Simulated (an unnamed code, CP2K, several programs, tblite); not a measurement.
Energy against volume for MgO built on the CsCl prototype, at fixed shape and fractional coordinates, computed by several methods (PBE and r2SCAN, where shown, with plane waves in the unnamed code); the cell shown is that of r2SCAN. Space group Pm-3m (No. 221), cubic; conventional cell a = 2.623 Å, 9.03 Å³ an atom. Around Mg lie 8 O at 2.27 Å; around O lie 8 Mg at 2.27 Å. Spin-unpolarised throughout. Whether this structure exists isn't addressed. Energies count from each curve's lowest point; fits are third-order Birch-Murnaghan.

```cif
data_structure
_symmetry_space_group_name_H-M 'P 1'
_symmetry_Int_Tables_number 1
_cell_length_a 2.6233
_cell_length_b 2.6233
_cell_length_c 2.6233
_cell_angle_alpha 90.000
_cell_angle_beta 90.000
_cell_angle_gamma 90.000
_cell_volume 18.05
loop_
_atom_site_label
_atom_site_type_symbol
_atom_site_fract_x
_atom_site_fract_y
_atom_site_fract_z
_atom_site_occupancy
Mg1 Mg 0.00000 0.00000 0.00000 1
O1 O 0.50000 0.50000 0.50000 1
```

Q: PBE, on the shape of its own relaxed cell, gives
```tsv
V (Å³/atom)	E (meV/atom)
8.844	16.21
9.126	3.80
9.409	0.00
9.691	3.44
9.973	13.21
```
What equilibrium volume and bulk modulus follow?

A: V₀ = 9.41 Å³ an atom and B₀ = 138 GPa.

GFN1-xTB (tblite), on the shape of the cell shown, as a cluster of 128 atoms at the zone centre:
```
V (Å³/atom)  E (meV/atom)
      7.944        396.67
      8.485        223.07
      9.027        109.36
      9.569         38.69
     10.110          0.00
```
This method gives a far smaller gap than DFT in a full basis, or none.
The lowest point is an end point, so the minimum isn't bracketed.

Q: PBE/DZVP (CP2K), on the shape of the cell shown, gives

| V (Å³/atom) | E (meV/atom) |
| --- | --- |
| 7.944 | 181.27 |
| 8.485 | 76.98 |
| 9.027 | 20.67 |
| 9.569 | 0.00 |
| 10.110 | 6.17 |

What equilibrium volume and bulk modulus follow?

A: V₀ = 9.69 Å³ an atom and B₀ = 132 GPa.

light PBE (260 eV, its own mesh), on the shape of the cell shown:
```csv
V (Å³/atom),E (meV/atom)
8.305,93.35
8.666,19.58
9.027,0.00
9.388,12.55
9.749,41.32
10.110,52.38
```
The points scatter about a smooth fit, as a low cutoff and a light mesh can make them, so no fit is quoted.

Q: r2SCAN, on the shape of its own relaxed cell, gives
```
V (Å³/atom)  E (meV/atom)
      8.485         17.84
      8.756          4.23
      9.027          0.00
      9.298          3.79
      9.569         14.50
```
What equilibrium volume and bulk modulus follow?

A: V₀ = 9.03 Å³ an atom and B₀ = 158 GPa.

Wall time of the runs, where recorded: PBE single point in the unnamed code (11 runs, 2 atoms), 0.21 to 0.42 s each on 2 threads; r2SCAN single point in the unnamed code (5 runs, 2 atoms), 0.72 to 0.83 s each on 2 threads. They ran on Arm Neoverse V2. The times give a sense of scale, and aren't a controlled comparison. The hosts were shared, and the unnamed code was a development build.
